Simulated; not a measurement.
Structure: AlB2Sb3, ordered on the zincblende lattice (Imm2) with 6 atoms a cell, at its r2SCAN minimum. The symmetry is Imm2 (No. 44, orthorhombic); a = 3.894 Å, b = 11.809 Å, c = 5.625 Å in the conventional setting, 21.56 Å³ an atom. B is surrounded by 4 Sb at 2.29–2.34 Å; Sb is surrounded by 3 B at 2.29–2.34 Å and 1 Al at 2.65 Å; Al is surrounded by 4 Sb at 2.59–2.65 Å; Sb is surrounded by 2 B at 2.31 Å and 2 Al at 2.59 Å.

```
CELL_PARAMETERS angstrom
-1.94710 5.90451 2.81246
1.94710 -5.90451 2.81246
1.94710 5.90451 -2.81246
ATOMIC_POSITIONS crystal
B 0.67343 0.00191 0.67151
Sb 0.45706 0.27349 0.18357
B 0.33040 0.00191 0.32849
Sb 0.08992 0.27349 0.81643
Al 0.00162 0.00162 0.00000
Sb 0.69757 0.19757 0.50000
```

The questions ask for values computed with an electronic-structure code on this geometry. Note: simulated data, non-magnetic, for a generated structure that need not be the stable one.

Question: What gap does r2SCAN give, and where are the band edges?

Answer: With r2SCAN the valence top lies at Γ and the conduction bottom at G₀–X (0.51 of the way from G₀), 0.41 eV higher; the smallest vertical gap, at G₀–X (0.80 of the way from G₀), is 0.74 eV.

Question: Estimate the gap with PBE on 8×8×8.

Answer: The PBE gap is indirect, 0.26 eV (Γ to G₀–X (0.50 of the way from G₀)), below the direct gap of 0.56 eV at G₀–X (0.80 of the way from G₀). The gap differs by -0.15 eV from r2SCAN's.

Question: Estimate the gap with PBE+SOC on 8×8×8.

Answer: With PBE+SOC the valence top lies at Γ and the conduction bottom at G₀–X (0.51 of the way from G₀), 0.21 eV higher; the smallest vertical gap, at G₀–X (0.80 of the way from G₀), is 0.57 eV. Spin-orbit coupling itself accounts for -0.051 eV. The gap differs by -0.20 eV from r2SCAN's.

Question: How does the gap change from r2SCAN to HSE06 (4×4×4)?

Answer: With HSE06 the valence top lies at Γ and the conduction bottom at G₀–X (0.51 of the way from G₀), 0.78 eV higher; the smallest vertical gap, at G₀–X (0.80 of the way from G₀), is 1.11 eV. The gap differs by +0.37 eV from r2SCAN's.

Question: How does the gap change from r2SCAN to PBE0 (4×4×4)?

Answer: The PBE0 gap is indirect, 1.43 eV (Γ to G₀–X (0.51 of the way from G₀)), below the direct gap of 1.78 eV at G₀–X (0.80 of the way from G₀). The gap differs by +1.02 eV from r2SCAN's.

Question: Roughly how does the cost of the PBE0 run (4×4×4) compare with r2SCAN's (8×8×8)?

Answer: About 9 times as much (20 core-minutes against 2.3 core-minutes, on 4 threads of Intel(R) Xeon(R) Processor @ 2.50GHz (Skylake/Cascade Lake), with other jobs on the host).

Question: What do these levels agree on?

Answer: r2SCAN covers 29 % of the step from PBE to HSE06, while HSE06 needs about 9 times r2SCAN's rough cost (on a coarser mesh). Spin-orbit coupling moves the least or the direct gap by up to 0.05 eV, so it is at the margin where a tenth of an eV counts. All these functionals give a gap of the same kind, indirect.

Only the levels marked +SOC include spin-orbit coupling.

Where an edge lies off the special points, it is a point of the mesh or the k point where a search put PBE's edge or least direct gap, reused for the other functionals, whose own edges may lie a little apart; PBE's own value is read along its path and can be a few hundredths of an eV high.
